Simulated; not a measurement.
Level of theory: DFT PBE, scalar-relativistic, plane waves, PAW. Cutoff 420 eV, Γ-centred meshes of about 0.25 Å⁻¹ or finer for metals and 0.3 Å⁻¹ for insulators (2π included), Gaussian smearing. No spin polarisation.

Temperature and zero-point effects are left out.

Two forms of WBr₄F₂ were relaxed alike.

1.

```
CELL_PARAMETERS angstrom
-3.87386 3.87386 4.23445
3.87386 -3.87386 4.23445
3.87386 3.87386 -4.23445
ATOMIC_POSITIONS crystal
W 0.00000 0.00000 0.00000
Br 0.22491 0.77509 0.00000
Br 0.77509 0.22491 0.00000
Br 0.77509 0.77509 0.55019
Br 0.22491 0.22491 0.44981
F 0.77904 0.77904 0.00000
F 0.22096 0.22096 0.00000
```

2.

```
CELL_PARAMETERS angstrom
6.70413 0.00000 0.00000
3.20059 6.31600 0.00000
3.03880 2.29152 6.06719
ATOMIC_POSITIONS crystal
W 0.00358 0.99664 0.98767
Br 0.12582 0.33890 0.77731
Br 0.86240 0.66775 0.23026
Br 0.37669 0.76372 0.82517
Br 0.82837 0.08428 0.70676
F 0.72426 0.17298 0.12694
F 0.12388 0.93673 0.21189
```

**Question.** Which would you expect to be lower, and how large is the difference?

**Answer.** Cell 1 is lower, by 14 meV/atom. Cell 1 has space group I4/mmm (No. 139), 36.3 Å³/atom and a gap of 0.87 eV on its mesh; cell 2 has space group P1 (No. 1), 36.7 Å³/atom and a gap of 1.58 eV. Counting Br or F atoms around W (for each partner element, those within 1.25 times its shortest distance or 1.15 times the sum of covalent radii, where it is the nearest in units of that sum or under 1.3), cell 1 and cell 2 both have W 6. Both come from trial cells of a structure search.

No dispersion correction is applied, so the spacing and binding between layers, chains or molecules are poorly described (I4/mmm, P1), and this can change margins and order among such cells. Spin–orbit coupling, which can matter for W, is left out. Kohn–Sham gaps at this level usually fall short of measured ones. With atoms moved at random, cell 1 and cell 2 came back.

Timing: of two of the runs behind this (PBE cell relaxation; inputs of 7 atoms), the shorter took 64 s of wall time and the longer 6.5 min, on 1 to 4 threads of Intel Xeon at 2.5 GHz (Skylake/Cascade Lake). Launch command of the longer: `dft run input.yaml --threads 4 --pin off --max-ram 10240MiB --backend cpu --events-out ev --progress --plain --runs-dir out`. The hosts were shared, and the program was a development build.
